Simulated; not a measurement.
TlCl₃: from a first guess to the relaxed ReO3 type

First guess:

```
CELL_PARAMETERS angstrom
5.11065 0.00000 0.00000
0.00000 5.11065 0.00000
0.00000 0.00000 5.11065
ATOMIC_POSITIONS crystal
Tl 0.00000 0.00000 0.00000
Cl 0.50000 0.00000 0.00000
Cl 0.00000 0.50000 0.00000
Cl 0.00000 0.00000 0.50000
```

Computed with DFT, PBE, PAW with the program's default frozen-core files, scalar-relativistic.

Cell and atoms relax within the symmetry of the start on a 8×8×8 k mesh with 0.05 eV Fermi–Dirac smearing.

The start is built from a prototype, known or not as a phase of this compound; the cutoff is 420 eV.

No spin–orbit coupling, which matters for the heavy atoms here.

Task: What is the pressure of the first guess?

Result: 3.46 GPa.

Task: What does it relax to?

Result: a = 5.279 Å, b = 5.279 Å, c = 5.279 Å, α = 90.00°, β = 90.00°, γ = 90.00° (conventional cell), 36.79 Å³ per atom:
Space group Pm-3m (No. 221). a = 5.279 Å, b = 5.279 Å, c = 5.279 Å, α = 90.00°, β = 90.00°, γ = 90.00°
```
atom  site  symmetry       x       y       z
  Tl    1a      m-3m  0.0000  0.0000  0.0000
  Cl    3d    4/mm.m  0.5000  0.0000  0.0000
```

Task: How much energy does the relaxation release?

Result: 33 meV/atom.

Run time: the run behind this (4 atoms in its input) took 37 s of wall time on one thread of Arm Neoverse N1, with a peak memory of 0.47 GiB. Launch command: `dft run input.yaml --threads 1 --pin off --max-ram 3072MiB --backend cpu --events-out ev --progress --plain --runs-dir out`. The host was shared, so the time is rough. The program was a development build.
